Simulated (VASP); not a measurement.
# Tc, density of states: which settings are enough?

Tc, P6_3/mmc (no. 194), 2 atoms in the cell. RevPBE; PAW potentials Tc_pv (PBE set). VASP 6.6.1.

Wanted: density of states by 0.5 eV bins within 4 %; centre of the states within 12 eV below the valence top within 0.01 eV; states at the Fermi level within 4 %.

What the run is for: density of states.

Centre of the states within 12 eV below the valence top: counted from the Fermi level.

POSCAR:
```
Tc
1.0
    2.7400000000      0.0000000000      0.0000000000
   -1.3700000000      2.3729096064      0.0000000000
    0.0000000000      0.0000000000      4.3980000000
Tc
2
Direct
    0.6666666667      0.3333333333      0.7500000000
    0.3333333333      0.6666666667      0.2500000000
```

The series start from Plane-wave cutoff (eV): 300; k-point mesh: 15 × 15 × 8; Energy points (NEDOS): 2001; Occupations for the DOS: ISMEAR=-5; Precision mode (PREC): Accurate; Electronic threshold (eV): 1e-6. Each series keeps the choices made before it, and each single choice may use up half of a tolerance. Times cover all steps of a run.

## Plane-wave cutoff (eV)

| Plane-wave cutoff (eV) | Density of states by 0.5 eV bins, largest deviation against the largest value | Centre of the states within 12 eV below the valence top (eV) | States at the Fermi level (states/eV/atom) | Time (s) |
|---|---|---|---|---|
| 210 | 8.8 % | -2.639 | 0.9341 | 40 |
| 260 | 0.39 % | -2.655 | 0.9335 | 35 |
| 300 | 0.54 % | -2.658 | 0.9335 | 42 |
| 340 | 0.42 % | -2.658 | 0.9332 | 42 |
| 420 | 0.071 % | -2.657 | 0.9329 | 76 |
| 520 (reference) | 0 % | -2.656 | 0.9328 | 96 |

Chosen: 260, the loosest value from which every tighter one stays within half of the tolerance.

## k-point mesh

| k-point mesh | Density of states by 0.5 eV bins, largest deviation against the largest value | Centre of the states within 12 eV below the valence top (eV) | States at the Fermi level (states/eV/atom) | Time (s) |
|---|---|---|---|---|
| 6 × 6 × 4 | 24 % | -2.652 | 0.997 | 19 |
| 8 × 8 × 5 | 18 % | -2.682 | 0.8604 | 20 |
| 10 × 10 × 6 | 10 % | -2.643 | 0.9508 | 22 |
| 13 × 13 × 7 | 11 % | -2.672 | 0.8134 | 26 |
| 15 × 15 × 8 | 5.7 % | -2.655 | 0.9335 | 35 |
| 18 × 18 × 10 | 4 % | -2.660 | 0.91 | 40 |
| 23 × 23 × 12 | 2.3 % | -2.665 | 0.9191 | 58 |
| 27 × 27 × 15 | 1.3 % | -2.670 | 0.9151 | 77 |
| 34 × 34 × 18 (reference) | 0 % | -2.668 | 0.9451 | 138 |

Chosen: 34 × 34 × 18; the next looser run is off by more than half of the tolerance, so convergence isn't shown beyond this value.

## Energy points (NEDOS)

| Energy points (NEDOS) | Density of states by 0.5 eV bins, largest deviation against the largest value | Centre of the states within 12 eV below the valence top (eV) | States at the Fermi level (states/eV/atom) |
|---|---|---|---|
| 301 | 3.5 % | -2.676 | 0.9495 |
| 501 | 1.9 % | -2.674 | 0.9693 |
| 1001 | 1.1 % | -2.671 | 0.952 |
| 2001 | 0.84 % | -2.668 | 0.9451 |
| 4001 (reference) | 0 % | -2.667 | 0.9428 |

Chosen: 1001.

## Occupations for the DOS

| Occupations for the DOS | Density of states by 0.5 eV bins, largest deviation against the largest value | Centre of the states within 12 eV below the valence top (eV) | States at the Fermi level (states/eV/atom) | Time (s) |
|---|---|---|---|---|
| ISMEAR=-5 | 0 % | -2.671 | 0.952 | 154 |
| ISMEAR=-4 | 0 % | -2.671 | 0.952 | 179 |
| ISMEAR=0 SIGMA=0.05 | 2.6 % | -2.674 | 0.995 | 134 |
| ISMEAR=0 SIGMA=0.1 | 3.4 % | -2.674 | 0.9744 | 136 |
| ISMEAR=-15 SIGMA=0.025 | 0.12 % | -2.671 | 0.952 | 166 |
| ISMEAR=1 SIGMA=0.1 | 2.3 % | -2.673 | 0.9671 | 133 |

Chosen: ISMEAR=-5; no other choice that stays within half of the tolerance saves 30 % of the time.

## Precision mode (PREC)

| Precision mode (PREC) | Density of states by 0.5 eV bins, largest deviation against the largest value | Centre of the states within 12 eV below the valence top (eV) | States at the Fermi level (states/eV/atom) | Time (s) |
|---|---|---|---|---|
| Normal | 0.042 % | -2.671 | 0.952 | 126 |
| Accurate (reference) | 0 % | -2.671 | 0.952 | 154 |

Chosen: Normal.

## Electronic threshold (eV)

| Electronic threshold (eV) | Density of states by 0.5 eV bins, largest deviation against the largest value | Centre of the states within 12 eV below the valence top (eV) | States at the Fermi level (states/eV/atom) |
|---|---|---|---|
| 0.001 | 0.071 % | -2.670 | 0.9508 |
| 0.0001 | 0.03 % | -2.671 | 0.9521 |
| 1e-5 | 0.024 % | -2.671 | 0.952 |
| 1e-6 (reference) | 0 % | -2.671 | 0.952 |

Chosen: 0.001.

## All choices together

| Input | Density of states by 0.5 eV bins, largest deviation against the largest value | Centre of the states within 12 eV below the valence top (eV) | States at the Fermi level (states/eV/atom) |
|---|---|---|---|
| the program's defaults in the DOS step but for cutoff and precision (naive) | 49 % | -2.715 | 1.428 |
| chosen settings | 1.3 % | -2.670 | 0.9508 |
| reference settings throughout | 0 % | -2.668 | 0.9423 |

The chosen settings stay within the tolerance of the reference run, but the reference itself isn't shown to be converged in: k-point mesh.

## The input

INCAR.step1:
```
GGA      = RE             # functional
ISMEAR   = 1              # smearing method
SIGMA    = 0.1            # smearing width, eV
LWAVE    = F              # write WAVECAR
LCHARG   = T              # write CHGCAR
NBANDS   = 29             # bands
PREC     = Normal         # precision mode
LASPH    = T              # aspherical terms in the spheres
LREAL    = F              # projectors in reciprocal space
ALGO     = Normal         # electronic algorithm
EDIFF    = 0.001          # SCF threshold, eV
NELM     = 120            # most SCF steps
GGA_COMPAT= F            
ENCUT    = 260            # plane-wave cutoff, eV
LMAXMIX  = 4              # l up to which the mixer works
```

INCAR.step2, as INCAR.step1 but for:
```
- ISMEAR = 1
- SIGMA = 0.1
- LCHARG = T
+ ISMEAR = -5
+ LCHARG = F
+ NEDOS = 1001
+ LORBIT = 11
+ EMIN = -4.2959
+ EMAX = 20.7041
+ ICHARG = 11
```

KPOINTS.step1:
```
k-points
0
Gamma
  13 13 7
```

KPOINTS.step2:
```
Automatic mesh
0
Gamma
  34 34 18
  0 0 0
```

Commands (each step's output is kept before the next begins):
```
cat potpaw_PBE.64/Tc_pv/POTCAR > POTCAR
cp INCAR.step1 INCAR
cp KPOINTS.step1 KPOINTS
mpirun -np 1 vasp_std > vasp.out
cp INCAR.step2 INCAR
cp KPOINTS.step2 KPOINTS
mpirun -np 1 vasp_std > vasp.out
```

The chosen input took VASP 6.6.1 94 s on 1 core (Intel Xeon Platinum 8375C @ 2.90GHz (Ice Lake)), a shared host.

## An input that fails: broadening that wipes out the structure

It runs to its end, but against the unchanged starting input it is off by 25 % in the density of states by 0.5 eV bins, 0.066 eV in the centre of the states within 12 eV below the valence top, 14 % in the states at the Fermi level.

Changes against the starting input:
```
(step 2)
- ISMEAR = -5
- NELM = 120
+ ISMEAR = 0
+ NELM = 76
+ SIGMA = 0.5
```
